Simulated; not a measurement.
**Relaxing CsCaH3**

Level of theory: DFT PBE, scalar-relativistic, plane waves, PAW. Cutoff 420 eV, Γ-centred k mesh, Gaussian smearing, no spin polarisation in the final step.

CsCaH3 was placed on the sites of a reported CeGa3Cu cell (I4mm, No. 107), with Cs in place of Ce, Ca in place of Cu, H in place of Ga, at a guessed volume.

```yaml
crystal:
  lattice:
    - [-2.14877, 2.14877, 5.27859]
    - [2.14877, -2.14877, 5.27859]
    - [2.14877, 2.14877, -5.27859]
  atoms:
    - { symbol: Cs, position: [0.13650, 0.13650, 0.00000] }
    - { symbol: Ca, position: [0.52210, 0.52210, 0.00000] }
    - { symbol: H, position: [0.88580, 0.38580, 0.50000] }
    - { symbol: H, position: [0.38580, 0.88580, 0.50000] }
    - { symbol: H, position: [0.75040, 0.75040, 0.00000] }
```

Cell and atoms relax at zero pressure; the relaxation can't lower the symmetry of the start. After a coarse first stage the cell is made exact in the group found at 0.06 Å.

Energies over the elements count from the elements' standard structures at the same level (H₂ as a molecule), with no empirical corrections.

(1) Describe the relaxed structure.

(2) What are its volume, energy, density and gap?

Results:

(1) It keeps I4mm (No. 107), but not the shape of the type it started on. Conventional cell: a = 4.473 Å, c = 16.307 Å. Around Cs lie 8 H at 3.16–3.22 Å; Ca is coordinated by 5 H at 2.22–2.24 Å; H on Wyckoff site b (2 atoms of the primitive cell) has 2 Ca at 2.24 Å; H on Wyckoff site a (1 atom of the primitive cell) has 1 Ca at 2.22 Å.

```cif
data_structure
_symmetry_space_group_name_H-M 'I4mm'
_symmetry_Int_Tables_number 107
_cell_length_a 4.4725
_cell_length_b 4.4725
_cell_length_c 16.3065
_cell_angle_alpha 90.000
_cell_angle_beta 90.000
_cell_angle_gamma 90.000
_cell_volume 326.19
loop_
_atom_site_label
_atom_site_type_symbol
_atom_site_symmetry_multiplicity
_atom_site_Wyckoff_symbol
_atom_site_fract_x
_atom_site_fract_y
_atom_site_fract_z
_atom_site_occupancy
Cs1 Cs 2 a 0.00000 0.00000 0.12120 1
Ca1 Ca 2 a 0.00000 0.00000 0.48292 1
H1 H 4 b 0.00000 0.50000 0.47883 1
H2 H 2 a 0.50000 0.50000 0.11881 1
```

(2) The volume per atom is 32.6 Å³, the density is 1.8 g/cm³ and the energy over the elements is -0.252 eV/atom. The gap on the 8×8×8 mesh is 2.73 eV.

The final run used a 8×8×8 mesh on its 5-atom cell and 0.02 eV smearing. No dispersion correction is applied, so the spacing between layers, chains or molecules is poorly fixed, and with it the volume and density. A structure relaxed within its symmetry needn't be a true minimum.

Cost: 4 runs of about 3.9 core-minutes in all, on Arm Neoverse V2 (shared hosts).